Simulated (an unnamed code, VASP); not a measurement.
**Two plane-wave programs on ZnSe**

File INCAR:

```
SYSTEM = ZnSe
PREC = Accurate
ENCUT = 600
EDIFF = 1E-7
ISMEAR = -1
SIGMA = 0.08
LREAL = .FALSE.
LASPH = .TRUE.
NELM = 100
ALGO = Normal
ISIF = 3
LWAVE = .FALSE.
LCHARG = .FALSE.
GGA = PE
IBRION = 2
NSW = 100
EDIFFG = -0.005
```

File KPOINTS:

```
regular mesh
0
G
  13 13 13
  0 0 0
```

POSCAR

```
ZnSe
1.0
    0.0000000000      2.4940015977      2.4940015977
    2.4940015977      0.0000000000      2.4940015977
    2.4940015977      2.4940015977      0.0000000000
Zn Se
1 1
Direct
    0.0000000000      0.0000000000      0.0000000000
    0.5000000000      0.5000000000      0.5000000000
```

Input for the unnamed code:

```yaml
crystal:
  lattice:
    - [0.0, 2.4940015977, 2.4940015977]
    - [2.4940015977, 0.0, 2.4940015977]
    - [2.4940015977, 2.4940015977, 0.0]
  atoms:
    - { symbol: Zn, position: [0.0, 0.0, 0.0] }
    - { symbol: Se, position: [0.5, 0.5, 0.5] }
kpoints:
  mp_grid: { grid: [13, 13, 13] }
scf:
  occupations: { method: fermi_dirac, width: 0.08 }
hamiltonian:
  xc: pbe
  pseudopotentials: { kind: paw }
output:
  forces: true
  stress: true
  write_density: true
  write_potential: true
  elf: true
  volumetric_format: npy
relax:
  f_tol: 0.005
  max_steps: 80
  cell: {}
```

Alike in both runs: task relaxation of cell and atoms; functional PBE; k mesh 13 × 13 × 13; occupations fermi-dirac, width 0.08 eV; no spin polarisation.

|  | VASP | unnamed code |
| --- | --- | --- |
| version | VASP 6.6.1 | unnamed code |
| potentials or method | VASP PAW PBE potentials, release 64 (Zn, Se) | PAW with the unnamed code's default frozen-core files, scalar-relativistic |
| plane-wave cutoff (eV) | 600 | 420 |
| valence electrons in the cell | 18 | 28 |

```tsv
	VASP	unnamed code	unnamed code less VASP
relaxed volume (Å³/atom)	19.39	19.33	-0.061
relaxed cell length with the largest relative difference (Å)	3.799	3.795	-0.0040
energy change over the relaxation (meV/atom)	-258	-250	+8.0
```

The two sets of potentials don't hold the same shells in valence.

Caveats: the volume moved by over 15 % (VASP).

Time and hardware:

- unnamed code: 20 s of wall time on 1 thread (processor not recorded), started by `dft run input.yaml --threads 1 --pin off --max-ram 2048MiB --backend cpu --events-out ev --progress --plain --runs-dir out`.

Each time is that of a single run on a shared host, so it is rough. The unnamed code's time covers its whole relaxation, of 6 steps. The unnamed code was a development build. These times show the scale of the cost.
